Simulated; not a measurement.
# GdBi (zincblende): other levels of theory at one geometry

An exercise on one series of results from a longer session: the logs are not shown, and one member is left open.

Program: an electronic-structure code. Level of theory: DFT at several levels, plane waves, PAW. These are calculated values, not measurements.

1 further run of the same task is left out (it didn't finish).

## The system as given

The structure is cubic, space group F-43m (No. 216). Conventional cell: a = 7.153 Å, b = 7.153 Å, c = 7.153 Å, α = 90.00°, β = 90.00°, γ = 90.00°. Around Gd (site symmetry -43m) lie 4 Bi at 3.10 Å. Around Bi (site symmetry -43m) lie 4 Gd at 3.10 Å.

As a file:

```cif
data_structure
_symmetry_space_group_name_H-M 'F-43m'
_symmetry_Int_Tables_number 216
_cell_length_a 7.1533
_cell_length_b 7.1533
_cell_length_c 7.1533
_cell_angle_alpha 90.000
_cell_angle_beta 90.000
_cell_angle_gamma 90.000
_cell_volume 366.03
loop_
_atom_site_label
_atom_site_type_symbol
_atom_site_symmetry_multiplicity
_atom_site_Wyckoff_symbol
_atom_site_fract_x
_atom_site_fract_y
_atom_site_fract_z
_atom_site_occupancy
Gd1 Gd 4 a 0.00000 0.00000 0.00000 1
Bi1 Bi 4 d 0.25000 0.25000 0.75000 1
```

This cell comes from an earlier session at PBE+U (U_eff = 6 eV on Gd 4f): 45.754 Å³/atom at 0.00 GPa, on a 6×6×3 mesh, gap on the mesh 1.19 eV, moments in the atoms' spheres Gd 7.13, -7.13 μB. The large moments point both ways and cancel.

Levels to run: PBE+U with U = 5 eV on Gd 4f; PBE+U with U = 3 eV on Gd 4f; PBE+U with U = 1 eV on Gd 4f; PBE+U+SOC with U = 6 eV on Gd 4f, moments along [001]. Hardware: 2 threads of Intel Xeon Platinum 8488C (Sapphire Rapids), shared host.

Set-up of the first run:

input.yaml

```yaml
crystal:
  lattice:
    - [0.0, 3.5766487718, 3.5766487718]
    - [7.1532975436, 3.5766487718, 3.5766487718]
    - [7.1532975436, 7.1532975436, 0.0]
  atoms:
    - { symbol: Gd, position: [0.0, 0.0, 0.0], spin: 7.85 }
    - { symbol: Bi, position: [0.25, 0.25, 0.0] }
    - { symbol: Gd, position: [0.0, 0.0, 0.5], spin: -7.85 }
    - { symbol: Bi, position: [0.25, 0.25, 0.5] }
basis:
  ecutwfc: 420
  ecutrho_ratio: 4
kpoints:
  mp_grid: { grid: [6, 6, 3] }
hamiltonian:
  xc: pbe
  hubbard: { sites: [{ species: Gd, l: f, u_eff: 5.0 }] }
scf:
  occupations: { method: gaussian, width: 0.05 }
  lower_state_search: "off"
output:
  forces: true
  stress: true
  eigenvalues: true
  populations: true
  hubbard: { sites: [{ species: Gd, l: f }] }
  dos: { projected: true, de: 0.02 }
magnetization:
  spin_polarized: true
checkpoint:
  read: start.run
  write: ck
  compress: false
  write_wavefunctions: false
  write_every: 100000
```

start.run holds the state of a PBE+U run on this cell.

Launch:

```console
$ dft run input.yaml --threads 2 --pin off --max-ram 2662MiB --backend cpu --events-out ev --progress --plain --runs-dir out
```

Among the steps run: PBE+U with U = 5 eV on Gd 4f; PBE+U with U = 3 eV on Gd 4f; PBE+U with U = 1 eV on Gd 4f; Seeding on a coarse mesh: PBE+U+SOC with U = 6 eV on Gd 4f, moments along [001]; PBE+U+SOC with U = 6 eV on Gd 4f, moments along [001].

One of the session's tables, all rows but one given; the rest of the session is left out.

| level | gap on the mesh (eV) | largest spin moment (μB) |
| --- | --- | --- |
| PBE+U with U = 6 eV on Gd 4f | 1.19 | 7.13 |
| PBE+U with U = 1 eV on Gd 4f | ? | ? |
| PBE+U with U = 3 eV on Gd 4f | 1.20 | 7.10 |
| PBE+U with U = 5 eV on Gd 4f | 1.19 | 7.13 |
| PBE+U+SOC with U = 6 eV on Gd 4f, moments along [001] | 0.87 | 7.09 |

**Question.** Estimate the row for PBE+U with U = 1 eV on Gd 4f.

The run gave: gap on the mesh (eV): 0.82; largest spin moment (μB): 7.04. In the column «gap on the mesh (eV)» it is the lowest.

The gap is widest with PBE+U with U = 3 eV on Gd 4f (1.20 eV) and narrowest with PBE+U with U = 1 eV on Gd 4f (0.82 eV). Runs that start from the base's state can stay on it, so another U may have a lower state that wasn't reached. Total energies of different levels have different zeros and can't be compared.

Caveats from the session: Warnings in the runs' records: stability check not made, stress scf threshold loose, k point list ram cut.

Timing: 6 timed runs behind this (inputs of 4 atoms) needed 13 s to 4.4 min of wall time each (median 55 s), on 2 threads of Intel Xeon Platinum 8488C (Sapphire Rapids). Among them: PBE+U single point (3 runs), 13 to 28 s each; PBE+U single point with spin-orbit coupling, 3 min. Each time covers all that its run computed. The machines were shared with other jobs. The program was a development build.
